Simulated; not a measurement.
Computed with an electronic-structure code, DFT PBE, scalar-relativistic, plane waves, PAW. Settings: cutoff 420 eV, Γ-centred meshes spaced at most about 0.3 Å⁻¹, and about 0.25 Å⁻¹ or finer for metals (2π included), Gaussian smearing. No spin polarisation.

Each guess is relaxed in cell and atoms at zero pressure, on a coarse mesh first where it starts far from rest and then on a converged one. The steps can't lower the symmetry of the start, but it can rise. Energies are static (0 K, no zero-point motion).

Two unrelaxed guesses for LiZr3N2:

A.

```cif
data_structure
_symmetry_space_group_name_H-M 'P6/mmm'
_symmetry_Int_Tables_number 191
_cell_length_a 4.6390
_cell_length_b 4.6390
_cell_length_c 5.3324
_cell_angle_alpha 90.000
_cell_angle_beta 90.000
_cell_angle_gamma 120.000
_cell_volume 99.38
loop_
_atom_site_label
_atom_site_type_symbol
_atom_site_symmetry_multiplicity
_atom_site_Wyckoff_symbol
_atom_site_fract_x
_atom_site_fract_y
_atom_site_fract_z
_atom_site_occupancy
Li1 Li 1 a 0.00000 0.00000 0.00000 1
Zr1 Zr 3 g 0.50000 0.00000 0.50000 1
N1 N 2 e 0.00000 0.00000 0.71102 1
```

B.

```cif
data_structure
_symmetry_space_group_name_H-M 'Cmmm'
_symmetry_Int_Tables_number 65
_cell_length_a 4.9735
_cell_length_b 8.3175
_cell_length_c 3.8883
_cell_angle_alpha 90.000
_cell_angle_beta 90.000
_cell_angle_gamma 90.000
_cell_volume 160.85
loop_
_atom_site_label
_atom_site_type_symbol
_atom_site_symmetry_multiplicity
_atom_site_Wyckoff_symbol
_atom_site_fract_x
_atom_site_fract_y
_atom_site_fract_z
_atom_site_occupancy
Li1 Li 2 b 0.50000 0.00000 0.00000 1
Zr1 Zr 4 i 0.50000 0.33893 0.00000 1
Zr2 Zr 2 d 0.00000 0.00000 0.50000 1
N1 N 4 f 0.25000 0.25000 0.50000 1
```

Question: Do they relax into the same structure? If not, which is lower?

Answer: No. B ends lower, by 1.13 eV/atom. A: P6/mmm at 16.6 Å³/atom → P6/mmm at 19.7 Å³/atom; B: Cmmm at 13.4 Å³/atom → Cmmm at 17.8 Å³/atom. Counting N atoms around Li and Zr (those within 1.25 times the shortest such distance or 1.15 times the sum of covalent radii, 1.27 where that leaves under three; the shortest distance is added where it exceeds 1.18 times the sum of covalent radii; a slash parts the counts of unlike sites), the end of A has Li 2, Zr 4 and the end of B has Li 8 from 3.6 Å, Zr 4/4 from 3.2 Å. The end of A holds N–N pairs (shortest 1.33 Å); in the end of B the shortest N–N distance is 3.04 Å. End of A. Conventional cell: a = 5.275 Å, c = 4.906 Å. Around Li lie 2 N at 1.79 Å, 2 N at 3.12 Å and 12 Zr at 3.60 Å; around Zr lie 4 Zr at 2.64 Å and 4 N at 2.72 Å; N has 1 N at 1.33 Å, 1 Li at 1.79 Å and 6 Zr at 2.72 Å. End of B. Conventional cell: a = 6.079 Å, b = 11.205 Å, c = 3.129 Å. Around Li lie 2 Zr at 2.71 Å, 2 Li at 3.13 Å, 4 Zr at 3.42 Å and 8 N at 3.55 Å; Zr on a site of symmetry m2m is surrounded by 4 N at 2.18 Å, 1 Li at 2.71 Å and 6 Zr at 3.04–3.29 Å; N is surrounded by 4 Zr at 2.18 Å, 4 N at 3.04–3.13 Å, 2 Zr at 3.19 Å and 4 Li at 3.55 Å; 1 more site not described.

Ends held by symmetry can be saddle points. Neither end is the lowest form computed: that has space group P6/mmm (No. 191) and lies 253 meV/atom below the better end. Some types were kept out of the candidates beforehand, so the set may lack a known form.
